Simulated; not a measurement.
All numbers below come from an electronic-structure code, DFT PBE, scalar-relativistic, plane waves, PAW. All cells share a 420 eV cutoff and Γ-centred k meshes spaced at most about 0.3 Å⁻¹ (about 0.25 or finer for metals, 2π included). No spin polarisation.

Each guess is relaxed in cell and atoms at zero pressure, on a coarse mesh first where it starts far from rest and then on a converged one. The steps can't lower the symmetry of the start, but it can rise. Energies are static (0 K, no zero-point motion).

Two unrelaxed guesses for CdBiO4:

A.

```xyz
6
Lattice="3.5925 -3.7148 0.0000 3.5925 3.7148 0.0000 0.0000 0.0000 3.2466" Properties=species:S:1:pos:R:3 pbc="T T T"
Cd    0.0000    0.0000    0.0000
Bi    3.5925    0.0000    1.6233
O     1.4668    0.0000    1.6233
O     5.7182    0.0000    1.6233
O     3.5925    1.5246    0.0000
O     3.5925   -1.5246    0.0000
```

B.

```xyz
6
Lattice="0.0000 3.4808 3.4808 3.4808 0.0000 3.4808 3.4808 3.4808 0.0000" Properties=species:S:1:pos:R:3 pbc="T T T"
Cd    1.7404    1.7404    1.7404
Bi    0.0000    0.0000    0.0000
O     4.3432    4.3432    4.3432
O     4.3432    2.6184    2.6184
O     2.6184    4.3432    2.6184
O     2.6184    2.6184    4.3432
```

Problem. Do they relax into the same structure? If not, which is lower?

Solution. No. A ends lower, by 1.39 eV/atom. A: Cmmm at 14.4 Å³/atom → Cmmm at 14.7 Å³/atom; B: F-43m at 14.1 Å³/atom → F-43m at 12.6 Å³/atom. Counting O atoms around Bi and Cd (those within 1.25 times the shortest such distance or 1.15 times the sum of covalent radii; a plus sign parts nearer from farther groups; the shortest distance is added where it is long for a bond), the end of A has Cd 4+2, Bi 6 and the end of B has Cd 12 from 2.8 Å, Bi 12 from 2.8 Å. End of A. Conventional cell: a = 6.999 Å, b = 7.556 Å, c = 3.346 Å. Cd has 4 O at 2.16 Å and 2 O at 2.40 Å; around Bi lie 6 O at 2.13–2.17 Å; O on a site of symmetry 2mm is surrounded by 1 Bi at 2.13 Å and 2 Cd at 2.16 Å; 1 more site not described. End of B. Conventional cell: a = 6.715 Å. Cd has 12 O at 2.78 Å and 4 Bi at 2.91 Å; around Bi lie 12 O at 2.79 Å and 4 Cd at 2.91 Å; O is surrounded by 6 O at 2.35–2.39 Å, 3 Cd at 2.78 Å and 3 Bi at 2.79 Å.

Ends held by symmetry can be saddle points. These runs have no spin–orbit coupling, which can matter for Bi. In Cmmm, F-43m an odd number of electrons in the primitive cell allows no gap without spin; a larger cell or a magnetic state could open one. A magnetic state wasn't ruled out in cells without spin, among them Cmmm, F-43m.
